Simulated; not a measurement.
## EuPt2: H interstitial

All numbers are calculated (PBEsol, collinear spin, no spin-orbit coupling; PAW set soft_2, 420 eV, k-mesh 3×3×3), not measured.

The relaxed host crystal (no gap at this level of theory):

```yaml
crystal:
  lattice:
    - [0.00000, 3.83267, 3.83267]
    - [3.83267, 0.00000, 3.83267]
    - [3.83267, 3.83267, 0.00000]
  atoms:
    - { symbol: Eu, position: [0.75000, 0.75000, 0.75000] }
    - { symbol: Eu, position: [0.50000, 0.50000, 0.50000] }
    - { symbol: Pt, position: [0.12500, 0.12500, 0.12500] }
    - { symbol: Pt, position: [0.62500, 0.12500, 0.12500] }
    - { symbol: Pt, position: [0.12500, 0.62500, 0.12500] }
    - { symbol: Pt, position: [0.12500, 0.12500, 0.62500] }
```

Supercell of 24 atoms, rows of the matrix [[-1,1,1],[-1,1,-1],[-1,-1,1]] times the cell vectors; H interstitial at (0.125, 0.417, 0.708) in fractions of the cell above. Atoms are relaxed at the host's cell, from a start shaken by 0.05 Å near the defect.

Task: How does the lattice relax around the defect?

Result: Nearest atoms to the added H: relaxed Pt 1.70 Å, Pt 1.70 Å, Eu 2.25 Å, Eu 2.36 Å, Pt 2.86 Å.

```tsv
charge	moment of the cell (μB)	moment on H (μB)	gap of the cell on the mesh (eV)
0	53.87	0.00	0.00
```

Formation energy of the neutral defect: 0.23 eV, taking atoms from and to the elements' standard states (no corrections for gases), so it belongs to those chemical potentials alone.

Relaxed cell at charge 0:

```
EuPt2 H_i charge 0
1.0
     7.6653    0.0000    0.0000
     0.0000   -7.6653    0.0000
     0.0000    0.0000   -7.6653
Eu Pt H
8 16 1
Direct
  0.7558 0.7556 0.7470
  0.2535 0.2533 0.7491
  0.2488 0.7540 0.2503
  0.7542 0.2486 0.2503
  0.5015 0.0010 0.0006
  0.0012 0.5013 0.0006
  0.0035 0.0033 0.4997
  0.5011 0.5009 0.4846
  0.1273 0.3774 0.3737
  0.6262 0.8761 0.3743
  0.6352 0.3683 0.8783
  0.1247 0.8780 0.8754
  0.1272 0.1270 0.1244
  0.6265 0.6263 0.1256
  0.6286 0.1253 0.6232
  0.1255 0.6284 0.6232
  0.3764 0.3762 0.1243
  0.8764 0.8762 0.1254
  0.8795 0.3748 0.6233
  0.3750 0.8793 0.6234
  0.3776 0.1271 0.3738
  0.8763 0.6260 0.3743
  0.8782 0.1245 0.8754
  0.3685 0.6350 0.8783
  0.5387 0.5385 0.7737
```

Caveats: 4f shell without a U, which puts 4f levels too near the Fermi level; open f or d shells may hold a state above the lowest; small supercell, so energies and levels can be off by tenths of an eV; one random start near the defect, so other minima are possible.

Wall time of the runs, where recorded: PBEsol cell relaxation (6 atoms), 26 s; PBEsol single point (24 atoms), 30 s; PBEsol relaxation (25 atoms), 39 min. They ran on 8 threads of Arm Neoverse V1. Launch command: `dft run input.yaml --threads 8 --pin off --max-ram 14336MiB --backend cpu --events-out ev --progress --plain --runs-dir out`. This isn't a like-for-like benchmark. The machines were shared with other jobs. The program was a development build.
